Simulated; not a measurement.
# 33S nuclear quadrupole resonance in SnS under strain

Cell: a COD entry, relaxed with PBE at fixed cell and then changed (z compressed by 2 %, ions relaxed).

```cif
data_structure
_symmetry_space_group_name_H-M 'P 1'
_symmetry_Int_Tables_number 1
_cell_length_a 11.3200
_cell_length_b 4.0500
_cell_length_c 4.1572
_cell_angle_alpha 90.000
_cell_angle_beta 90.000
_cell_angle_gamma 90.000
_cell_volume 190.59
loop_
_atom_site_label
_atom_site_type_symbol
_atom_site_fract_x
_atom_site_fract_y
_atom_site_fract_z
_atom_site_occupancy
Sn1 Sn 0.12043 0.25000 0.09695 1
Sn2 Sn 0.37957 0.75000 0.59695 1
Sn3 Sn 0.62043 0.25000 0.40305 1
Sn4 Sn 0.87957 0.75000 0.90305 1
S5 S 0.85160 0.25000 0.47706 1
S6 S 0.64840 0.75000 0.97706 1
S7 S 0.35160 0.25000 0.02294 1
S8 S 0.14840 0.75000 0.52294 1
```

Atom numbers follow the list; atoms alike are taken as one site, whose name carries the number of the first.

Computed with an electronic-structure code: DFT, PBE, plane waves and PAW, scalar-relativistic, 420 eV cutoff, Γ-centred 4×11×10 k-points, Fermi–Dirac smearing 0.02 eV.

33S: I = 3/2, Q = -69.40 mb (year-2017 value). Static lattice, zero field.

Task: At which frequencies do the 33S NQR lines lie?

Result: For I = 3/2 there is one line, ν = (|C_Q|/2)(1 + η²/3)^½.

```json
{"site": "S", "atoms": "5, 6, 7, 8", "V_zz (10²¹ V/m²)": "-2.50", "C_Q (MHz)": "4.20", "η": "0.11", "line frequencies (MHz)": "2.11"}
```

Without spin–orbit coupling (the program notes it for Sn) the gradients can shift by some per cent, and by up to a factor of two, as the program warns.

The relaxation (5 steps) took 3.5 min of wall time (3.5 min of CPU time) and 1.1 GiB at its peak, on 1 thread of Intel Xeon Platinum 8488C (Sapphire Rapids) (x86_64; 16 cores open to the job, memory cap 3.0 GiB, no GPU), a shared host with a load of 0.5 a core.
